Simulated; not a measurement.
## CrCdF₆: relaxation

The command:

```bash
dft run input.yaml --threads 2 --pin off --max-ram 4096MiB --backend cpu --events-out ev --progress --plain --runs-dir out
```

input.yaml:

```yaml
crystal:
  lattice:
    - [2.577104, 4.399334, -0.044672]
    - [-2.575896, 4.398637, -0.079475]
    - [0.031365, -2.998081, 4.709126]
  atoms:
    - { symbol: Cd, position: [0.519748, 0.447861, 0.454931] }
    - { symbol: F, position: [0.034852, 0.001648, 0.999405] }
    - { symbol: F, position: [0.236563, 0.594915, 0.770439] }
    - { symbol: F, position: [0.917054, 0.232065, 0.75768] }
    - { symbol: F, position: [0.619543, 0.917686, 0.795492] }
    - { symbol: F, position: [0.803746, 0.365644, 0.245439] }
    - { symbol: Cr, position: [0.042728, 0.716123, 0.162387] }
    - { symbol: F, position: [0.343406, 0.127037, 0.226335] }
kpoints:
  mp_grid: { grid: [4, 4, 4], shift: [0.5, 0.0, 0.0] }
magnetization:
  spin_polarized: true
scf:
  occupations: { method: fermi_dirac }
  lower_state_search: "off"
hamiltonian:
  pseudopotentials: { kind: paw }
  xc: pbe
  hubbard:
    projectors: all-electron-ortho-atomic
    sites: [{ species: Cr, l: d, u: 6.62, j: 0.58 }]
basis:
  ecutwfc: 420
  fft_grid_basis: typed
relax:
  max_steps: 60
  cell: { p_target: 0.0 }
output:
  forces: true
  stress: true
  eigenvalues: true
  populations: true
  elf: true
  write_potential: true
  volumetric_format: npy
  dos:
    e_range: [-12, 8]
    de: 0.05
    projected: { site_lists: { Cd: [Cd], Cr: [Cr], F: [F] } }
  write_density: true
  bader: false
checkpoint:
  read: saved_state
```

Origin of the cell: a cell with a point defect, so it need not be a known compound.

The smearing width isn't typed, so it takes its default of 0.1 eV.

The saved state is a converged single point of the same cell. Its moments changed on the way.

Steps («new basis» is an SCF on plane waves selected anew at the same cell):

```tsv
step	ΔF (meV/atom)	max force component (eV/Å)	P (GPa)	volume (Å³)	SCF iterations	step was
1	0.0	6.386	17.21	105.78	11	accepted
2	-369.2	2.392	6.36	111.95	23	accepted
3	-519.2	1.135	4.34	113.96	26	accepted
4	-667.2	2.703	-0.13	114.72	55	accepted
5	-831.1	2.089	3.58	114.09	18	accepted
6	-900.0	2.034	7.98	112.94	18	accepted
7	-983.3	0.939	2.61	113.76	22	accepted
8	-1041.0	1.027	0.00	113.89	22	accepted
9	-1106.4	1.473	-0.69	113.61	23	accepted
10	-1175.0	1.262	-0.66	114.24	26	accepted
11	-1211.4	1.623	0.64	116.65	20	accepted
12	-1271.8	1.404	-0.70	119.54	24	accepted
13	-1333.4	1.521	-4.73	121.12	51	accepted
14	-1331.7	3.434	1.27	120.97	31	rejected
15	-1382.1	0.975	-2.77	120.92	38	accepted
16	-1401.0	0.239	-0.39	119.66	10	accepted
17	-1403.5	0.057	-0.04	119.64	13	accepted
18	-1403.5	0.092	-0.03	119.60	21	accepted
19	-1404.2	0.042	0.08	118.82	11	accepted
20	-1404.1	0.024	-0.05	119.19	14	accepted
21	-1404.1	0.016	0.02	119.09	18	accepted
22	-1404.1	0.007	-0.01	119.13	18	accepted
23	-1420.9	0.011	1.96	119.13	23	new basis
24	-1423.6	0.064	0.62	124.22	22	accepted
25	-1422.2	0.076	0.35	127.76	25	accepted
26	-1420.8	0.084	-0.10	129.81	28	accepted
27	-1420.7	0.046	-0.01	129.98	9	accepted
28	-1420.6	0.011	0.02	130.09	6	accepted
29	-1420.5	0.005	-0.01	130.18	13	accepted
30	-1430.2	0.005	0.29	130.18	22	new basis
31	-1429.4	0.030	-0.04	132.26	16	accepted
32	-1429.2	0.009	0.00	132.76	18	accepted
33	-1429.1	0.003	-0.01	132.87	24	accepted
34	-1430.6	0.004	0.04	132.87	14	new basis
35	-1430.4	0.010	0.00	133.44	21	accepted
36	-1430.7	0.009	0.01	133.44	19	new basis
37	-1430.5	0.016	-0.01	133.80	21	accepted
38	-1430.5	0.008	-0.02	133.78	10	accepted
39	-1430.7	0.008	-0.01	133.78	20	new basis
```

Step 1, with forces in eV/Å:

```xyz
8
Lattice="2.577 4.399 -0.045 -2.576 4.399 -0.079 0.031 -2.998 4.709" Properties=species:S:1:pos:R:3:forces:R:3 pbc="T T T" step=1
Cd    0.200    2.893    2.084    1.132    3.088    6.386
F     0.117   -2.836    4.705    1.372   -4.736   -0.810
F    -0.899    1.348    3.570    1.182   -0.017   -0.724
F     1.789    2.784    3.509   -1.696    2.576   -1.804
F    -0.742    4.377    3.645    0.336   -1.733   -0.756
F     1.137    4.408    1.091   -1.536    0.886    0.741
Cr   -1.729    2.851    0.706   -3.171   -0.362   -3.689
F     0.565    1.391    1.040    2.381    0.299    0.655
```

Step 3, with forces in eV/Å:

```xyz
8
Lattice="2.743 4.476 0.078 -2.622 4.403 -0.051 0.076 -2.943 4.779" Properties=species:S:1:pos:R:3:forces:R:3 pbc="T T T" step=3
Cd    0.234    3.051    2.421    0.059   -0.377    0.109
F     0.246   -2.893    4.800    0.633   -1.135    0.272
F    -0.721    1.384    3.628    0.350    0.096   -0.259
F     1.915    3.140    3.692   -0.117    0.795    0.177
F    -0.617    4.288    3.791   -0.396   -0.110    0.336
F     1.100    4.624    1.250   -0.608    0.750   -0.120
Cr   -1.833    2.643    0.414   -0.480   -0.778   -0.963
F     0.737    1.504    1.189    0.559    0.760    0.447
```

Step 5, with forces in eV/Å:

```xyz
8
Lattice="2.835 4.374 0.305 -2.599 4.232 0.155 0.056 -2.618 4.746" Properties=species:S:1:pos:R:3:forces:R:3 pbc="T T T" step=5
Cd    0.256    3.133    2.654    0.278   -0.873   -1.832
F     0.379   -2.702    4.916    0.937   -2.022    0.389
F    -0.638    1.499    3.730    0.048    0.078   -0.114
F     1.948    3.372    4.036    1.005   -0.341   -0.926
F    -0.541    4.249    4.127    0.221    0.267    1.397
F     1.024    4.805    1.415   -0.465    1.064   -0.145
Cr   -1.905    2.229    0.324   -2.089    0.595    0.557
F     0.853    1.647    1.342    0.064    1.232    0.675
```

Step 7, with forces in eV/Å:

```xyz
8
Lattice="2.799 4.460 0.353 -2.399 4.223 0.320 -0.109 -2.528 4.855" Properties=species:S:1:pos:R:3:forces:R:3 pbc="T T T" step=7
Cd    0.210    3.248    2.727   -0.073    0.043   -0.207
F     0.405   -2.808    5.241    0.635   -0.939    0.350
F    -0.677    1.641    3.854    0.053    0.385   -0.293
F     1.901    3.492    4.253   -0.100    0.062   -0.206
F    -0.526    4.413    4.387   -0.828    0.339   -0.875
F     0.953    4.956    1.530    0.020   -0.899    0.639
Cr   -1.930    2.110    0.373    0.011    0.503    0.528
F     0.866    1.851    1.391    0.283    0.505    0.065
```

Step 9, with forces in eV/Å:

```xyz
8
Lattice="2.712 4.583 0.279 -2.294 4.337 0.293 -0.159 -2.662 4.929" Properties=species:S:1:pos:R:3:forces:R:3 pbc="T T T" step=9
Cd    0.148    3.344    2.645   -0.282    0.113    0.164
F     0.526   -3.182    5.526    0.202   -1.023    0.346
F    -0.704    1.762    3.758    0.071    0.327   -0.257
F     1.769    3.543    4.307   -0.138    0.104    0.149
F    -0.595    4.577    4.261    0.154    0.181   -0.062
F     0.898    4.987    1.510    0.440    0.063    0.123
Cr   -2.009    2.065    0.417   -1.473    0.065   -0.241
F     0.996    2.039    1.302    1.026    0.170   -0.221
```

Step 11, with forces in eV/Å:

```xyz
8
Lattice="2.653 4.641 0.158 -2.353 4.464 0.214 -0.157 -2.831 5.010" Properties=species:S:1:pos:R:3:forces:R:3 pbc="T T T" step=11
Cd    0.105    3.421    2.509    0.025    0.272   -0.176
F     0.588   -3.695    5.844   -0.022   -0.550    0.095
F    -0.758    1.948    3.711    0.138    0.169    0.228
F     1.602    3.530    4.246   -0.226    0.081    0.062
F    -0.789    4.650    4.092    0.346    0.180    0.387
F     0.930    5.065    1.413    0.323    0.372   -0.053
Cr   -2.277    2.024    0.339    0.987   -0.332   -1.623
F     1.235    2.079    1.235   -1.573   -0.192    1.080
```

Step 13, with forces in eV/Å:

```xyz
8
Lattice="2.670 4.566 -0.008 -2.540 4.491 0.101 -0.146 -2.964 5.106" Properties=species:S:1:pos:R:3:forces:R:3 pbc="T T T" step=13
Cd    0.045    3.426    2.307    0.091   -0.026   -0.688
F     0.619   -4.162    6.133   -0.465   -0.446   -0.597
F    -0.755    2.141    3.927    0.382    0.698    1.208
F     1.462    3.399    3.997   -0.641    0.409    1.101
F    -0.944    4.624    3.993    0.654   -0.082    1.050
F     0.959    5.043    1.143   -0.440    1.009   -0.480
Cr   -2.548    1.919    0.123    0.243   -1.521   -1.141
F     1.265    1.879    1.220    0.176   -0.041   -0.453
```

Step 16, with forces in eV/Å:

```xyz
8
Lattice="2.666 4.547 -0.050 -2.617 4.518 -0.061 -0.009 -3.077 5.035" Properties=species:S:1:pos:R:3:forces:R:3 pbc="T T T" step=16
Cd    0.042    3.396    2.050    0.027   -0.035   -0.239
F     0.720   -4.355    6.143   -0.104   -0.063   -0.047
F    -0.610    2.047    3.829    0.044    0.068    0.149
F     1.515    3.397    3.833   -0.072    0.091    0.217
F    -0.768    4.556    3.864    0.099   -0.041    0.221
F     0.914    5.117    1.003   -0.022    0.143   -0.018
Cr   -2.588    1.866   -0.006   -0.002   -0.210   -0.238
F     1.209    1.768    1.114    0.030    0.047   -0.045
```

Step 18, with forces in eV/Å:

```xyz
8
Lattice="2.659 4.530 -0.052 -2.659 4.529 -0.096 0.039 -3.096 5.017" Properties=species:S:1:pos:R:3:forces:R:3 pbc="T T T" step=18
Cd    0.021    3.355    1.964   -0.017    0.047    0.016
F     0.722   -4.379    6.189    0.006   -0.027   -0.012
F    -0.536    2.010    3.765    0.003   -0.023    0.015
F     1.551    3.440    3.851   -0.024    0.027   -0.010
F    -0.743    4.519    3.823    0.000    0.034    0.020
F     0.879    5.128    0.989    0.014   -0.025    0.078
Cr   -2.607    1.873   -0.037    0.036   -0.005   -0.092
F     1.194    1.739    1.076   -0.018   -0.029   -0.014
```

Step 20, with forces in eV/Å:

```xyz
8
Lattice="2.637 4.516 -0.033 -2.658 4.528 -0.071 0.040 -3.067 5.013" Properties=species:S:1:pos:R:3:forces:R:3 pbc="T T T" step=20
Cd    0.015    3.354    1.991   -0.009   -0.002   -0.007
F     0.725   -4.345    6.164    0.013    0.003    0.010
F    -0.545    2.016    3.802   -0.005   -0.013   -0.016
F     1.530    3.462    3.869    0.004   -0.003   -0.004
F    -0.761    4.535    3.847   -0.003   -0.004   -0.009
F     0.872    5.135    1.040   -0.005   -0.001    0.001
Cr   -2.602    1.876   -0.028    0.008    0.007    0.024
F     1.173    1.731    1.074   -0.003    0.013    0.001
```

Step 23, with forces in eV/Å:

```xyz
8
Lattice="2.638 4.512 -0.029 -2.661 4.525 -0.068 0.043 -3.061 5.008" Properties=species:S:1:pos:R:3:forces:R:3 pbc="T T T" step=23
Cd    0.009    3.349    1.991   -0.005   -0.001    0.002
F     0.728   -4.334    6.159    0.003    0.004    0.001
F    -0.540    2.013    3.803   -0.004   -0.004    0.000
F     1.534    3.463    3.873    0.005    0.000    0.001
F    -0.759    4.533    3.843   -0.003    0.011   -0.004
F     0.869    5.133    1.048    0.004   -0.002    0.007
Cr   -2.603    1.876   -0.028    0.004   -0.006   -0.005
F     1.174    1.733    1.074   -0.003   -0.002   -0.001
```

Step 25, with forces in eV/Å:

```xyz
8
Lattice="2.714 4.562 0.026 -2.749 4.582 -0.057 0.086 -3.061 5.126" Properties=species:S:1:pos:R:3:forces:R:3 pbc="T T T" step=25
Cd   -0.045    3.357    2.110    0.028    0.008    0.019
F     0.870   -4.378    6.255   -0.017   -0.025   -0.019
F    -0.542    2.103    3.959    0.008    0.045    0.008
F     1.586    3.455    4.061    0.061    0.016   -0.044
F    -0.644    4.625    3.951    0.025   -0.002    0.035
F     0.766    5.172    1.131    0.016    0.031   -0.004
Cr   -2.670    1.908   -0.037   -0.052   -0.076   -0.036
F     1.248    1.896    1.080   -0.070    0.005    0.040
```

Step 27, with forces in eV/Å:

```xyz
8
Lattice="2.713 4.632 -0.005 -2.736 4.645 -0.064 0.060 -3.125 5.165" Properties=species:S:1:pos:R:3:forces:R:3 pbc="T T T" step=27
Cd   -0.008    3.435    2.126    0.008   -0.003   -0.009
F     0.868   -4.518    6.309   -0.004    0.000   -0.005
F    -0.597    2.164    3.956    0.001   -0.008    0.003
F     1.558    3.464    4.051    0.010    0.003   -0.014
F    -0.642    4.679    3.986   -0.005   -0.005    0.010
F     0.753    5.231    1.082   -0.014    0.007   -0.011
Cr   -2.671    1.922   -0.033   -0.017   -0.004    0.046
F     1.237    1.936    1.079    0.020    0.010   -0.020
```

Step 31, with forces in eV/Å:

```xyz
8
Lattice="2.733 4.661 0.009 -2.757 4.675 -0.059 0.069 -3.135 5.178" Properties=species:S:1:pos:R:3:forces:R:3 pbc="T T T" step=31
Cd   -0.012    3.453    2.145   -0.002   -0.002    0.002
F     0.901   -4.551    6.317    0.003   -0.008    0.004
F    -0.596    2.197    3.983    0.001    0.007    0.006
F     1.567    3.485    4.075   -0.001   -0.007    0.009
F    -0.623    4.712    4.008    0.006   -0.016    0.015
F     0.730    5.262    1.100   -0.008    0.011   -0.009
Cr   -2.688    1.934   -0.031   -0.003    0.012   -0.030
F     1.257    1.981    1.083    0.004    0.003    0.003
```

Step 39, with forces in eV/Å:

```xyz
8
Lattice="2.752 4.712 0.058 -2.761 4.716 -0.060 0.109 -3.141 5.150" Properties=species:S:1:pos:R:3:forces:R:3 pbc="T T T" step=39
Cd   -0.016    3.497    2.147   -0.003    0.000   -0.008
F     0.958   -4.589    6.276    0.006    0.001    0.004
F    -0.560    2.260    3.996    0.000    0.001   -0.003
F     1.620    3.526    4.085    0.000    0.003   -0.001
F    -0.559    4.776    4.015   -0.003    0.001   -0.004
F     0.732    5.321    1.132   -0.002   -0.004    0.003
Cr   -2.689    1.950   -0.046    0.006   -0.006    0.005
F     1.280    2.025    1.119   -0.005    0.006    0.003
```

```yaml
Free_energy_lowered_by: 1430.7 meV/atom
Volume_change: 26.47 %
Final_pressure: -0.01 GPa
Relaxation_steps_listed: 39
Gap_on_the_mesh: 1.92 eV
Site_moments_at_the_end_small_spheres_which_read_low: Cr7 +1.7 μB
Total_moment: 2.00 μB
```

Caveats: the given cell is far from equilibrium, with atoms too close or a volume far off; the magnetic state was chosen at the start cell and may not be the lowest after relaxing.

The run took 20 min on 2 threads of Intel(R) Xeon(R) Platinum 8488C (Sapphire Rapids) (shared host), peak memory 0.73 GiB, from a saved density.
